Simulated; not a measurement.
Rocksalt LaBi, relaxed with r2SCAN. It is cubic, Fm-3m (No. 225); a = 6.660 Å in the conventional setting, 36.93 Å³ an atom. Around La lie 6 Bi at 3.33 Å; around Bi lie 6 La at 3.33 Å.

```xyz
2
Lattice="0.0000 3.3300 3.3300 3.3300 0.0000 3.3300 3.3300 3.3300 0.0000" Properties=species:S:1:pos:R:3 pbc="T T T"
La    0.0000    0.0000    0.0000
Bi    3.3300    3.3300    3.3300
```

The questions ask for values computed with an electronic-structure code on this geometry. Calculated for a static, non-magnetic cell.

**Question.** Is there a gap with LDA, and of what kind?

**Answer.** With LDA the bands overlap by 0.38 eV (counted from 1, band 13 peaks at Γ and band 14 bottoms out at X): no gap.

**Question.** What does PBE give for the gap (6×6×6 mesh)?

**Answer.** With PBE the bands overlap by 0.39 eV (counted from 1, band 13 peaks at Γ and band 14 bottoms out at X): no gap.

**Question.** Estimate the gap with PBE+SOC on 6×6×6.

**Answer.** With PBE+SOC the bands overlap by 0.52 eV (counted from 1, band 26 peaks at Γ and band 27 bottoms out at Γ–X (0.67 of the way from Γ)): no gap. Spin-orbit coupling itself accounts for -0.12 eV.

**Question.** What does r2SCAN give for the gap (6×6×6 mesh)?

**Answer.** r2SCAN gives no gap: the lowest nominally empty band dips 0.17 eV below the top of the last filled one (its bottom at X, the top at Γ), so the cell is a metal or semimetal at this level.

Only the levels marked +SOC include spin-orbit coupling.

Timing: 6 timed runs behind this (inputs of 2 atoms) needed 0.47 to 2.1 s of wall time each (median 1.4 s), on 4 threads of Intel Xeon 6975P-C (Granite Rapids). Of these: LDA single point, 0.47 s; PBE band structure, 0.58 s; r2SCAN single point, 0.97 s; PBE relaxation, 2 s; r2SCAN relaxation, 2.1 s. Each time covers all that its run computed. The hosts were shared with other jobs. The program was a development build.
